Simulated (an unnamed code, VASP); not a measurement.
## CuO: VASP beside the unnamed code

The input INCAR:

```
PREC = Accurate
ENCUT = 520
EDIFF = 1E-6
ISMEAR = -1
SIGMA = 0.05
LREAL = F
LASPH = T
NELM = 100
ALGO = Normal
ISIF = 2
LWAVE = F
LCHARG = F
GGA = PE
NBANDS = 25
```

File KPOINTS:

```
regular mesh
0
Gamma
  9 9 5
```

POSCAR

```
CuO
1.0
    3.3098000608      0.0000000000      0.0000000000
   -1.6549000254      2.8663709294      0.0000000000
    0.0000000000      0.0000000000      5.4206883156
Cu O
2 2
Direct
    0.6666666667      0.3333333333      0.0000000000
    0.3333333333      0.6666666667      0.5000000000
    0.6666666667      0.3333333333      0.6252000000
    0.3333333333      0.6666666667      0.1252000000
```

File input.yaml:

```yaml
crystal:
  lattice:
    - [3.3098000608, 0.0, 0.0]
    - [-1.6549000254, 2.8663709294, 0.0]
    - [0.0, 0.0, 5.4206883156]
  atoms:
    - { symbol: Cu, position: [0.6666666667, 0.3333333333, 0.0] }
    - { symbol: Cu, position: [0.3333333333, 0.6666666667, 0.5] }
    - { symbol: O, position: [0.6666666667, 0.3333333333, 0.6252] }
    - { symbol: O, position: [0.3333333333, 0.6666666667, 0.1252] }
hamiltonian:
  xc: pbe
  pseudopotentials: { kind: paw }
kpoints:
  mp_grid: { grid: [9, 9, 5] }
scf:
  occupations: { method: fermi_dirac, width: 0.05 }
output:
  forces: true
  stress: true
  eigenvalues: true
  write_density: true
  write_potential: true
  elf: true
  volumetric_format: npy
```

Measurements of this composition are mostly on another form, of space group No. 15.

Alike in both runs: task single point; functional PBE; k mesh 9 × 9 × 5; occupations fermi-dirac, width 0.05 eV; no spin polarisation.

|  | VASP | unnamed code |
| --- | --- | --- |
| version | VASP 6.6.1 | unnamed code |
| potentials or method | VASP PAW PBE potentials, release 64 (Cu, O) | unnamed-code PAW |
| plane-wave cutoff (eV) | 520 | 420 |
| valence electrons in the cell | 34 | 50 |

The unnamed code gave:

* gap on the k mesh at the Fermi level (eV): none
* pressure (GPa): -10.8
* largest component of the traceless stress (GPa): 0.82
* rms of the force components (eV/Å): 0.038

**Question.** Which values does VASP return?

**Answer.** gap on the k mesh at the Fermi level (eV): none; pressure (GPa): -10.5; largest component of the traceless stress (GPa): 0.79; rms of the force components (eV/Å): 0.038.

Atom by atom the forces differ by 0.001 eV/Å (rms over components). A gap of «none» marks a metal or a gap that the smearing closes. The two sets of potentials don't hold the same shells in valence.

Caveats: the run has no spin polarisation; semilocal functionals often make such compounds metallic where correlation or magnetic order opens a gap, which also shifts bond lengths; the pressure holds a Pulay correction of +0.6 GPa for the finite cutoff (unnamed code).

How long it took:

- unnamed code: 7.2 s of wall time on 2 threads of an AMD EPYC (Zen 3), started by `dft run input.yaml --threads 2 --pin off --max-ram 5632MiB --backend cpu --events-out ev --progress --plain --runs-dir out`.

Each time is that of a single run on a shared host, so it is rough. A run may also have computed things that aren't shown. The unnamed code was a development build. These times show the scale of the cost.
